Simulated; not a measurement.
All numbers below come from an electronic-structure code, DFT PBE, scalar-relativistic, plane waves, PAW. Several structures of Ca3Si2N were relaxed, and the powder pattern of one of them was computed from 10° to 70° in 2θ (λ = 1.5406 Å; lines under 1 % are left out).

Cu Kα1 powder pattern (kinematic, no thermal factors).
2θ (°) (relative intensity): 11.74 (100), 17.38 (31), 20.82 (6), 21.02 (3), 23.60 (4), 26.76 (68), 29.46 (12), 32.50 (2), 35.18 (27), 35.73 (21), 35.98 (4), 36.34 (4), 36.72 (29), 37.20 (10), 39.99 (3), 40.55 (36), 42.36 (13), 42.80 (1), 43.79 (4), 44.11 (2), 46.86 (3), 47.45 (2), 48.28 (6), 51.01 (13), 51.48 (3), 51.76 (10), 51.88 (1), 53.66 (2), 53.91 (1), 55.14 (21), 57.37 (4), 58.90 (3), 59.64 (2), 59.74 (6), 61.13 (5), 64.24 (1), 64.43 (2), 64.83 (9), 64.83 (2), 65.64 (5), 66.76 (7), 68.06 (3), 69.81 (4)

Problem. Which structure gives it?
A. Space group P-4m2 (No. 115), tetragonal, a = 3.876 Å, c = 8.941 Å. Ca on a site of symmetry -4m2 has 4 N at 2.74 Å and 4 Si at 2.97 Å; Si has 6 Ca at 2.91–2.97 Å and 2 N at 2.97 Å; N has 4 Ca at 2.74 Å and 4 Si at 2.97 Å; 1 more site not described.
B. Space group Fmmm (No. 69), orthorhombic, a = 4.940 Å, b = 10.197 Å, c = 15.067 Å. Around Ca on a site of symmetry mm2 lies 1 N at 2.22 Å; around Si lie 2 Si at 2.47 Å, 2 Ca at 2.83 Å and 2 N at 2.83 Å; N is surrounded by 2 Ca at 2.22 Å, 2 Ca at 2.47 Å and 4 Si at 2.83 Å; 1 more site not described.
C. Space group P-6m2 (No. 187), hexagonal, a = 4.821 Å, c = 6.366 Å. Ca on its first site is surrounded by 3 Ca at 2.78 Å, 6 Si at 3.04 Å and 2 N at 3.18 Å; around Si lie 1 Si at 2.42 Å, 6 Ca at 3.04 Å, 3 N at 3.41 Å and 3 Ca at 3.41 Å; N has 3 Ca at 2.78 Å, 2 Ca at 3.18 Å and 6 Si at 3.41 Å; 2 more sites not described.

Solution. B. Its strongest line, at 2θ = 11.74°, has d = λ/(2 sin θ) = 7.534 Å and is the (0 0 2) reflection of the conventional Fmmm cell with a = 4.940 Å, b = 10.197 Å, c = 15.067 Å. The others have their strongest lines at 34.2° (A); 37.3° (C).

The cells needn't be stable.
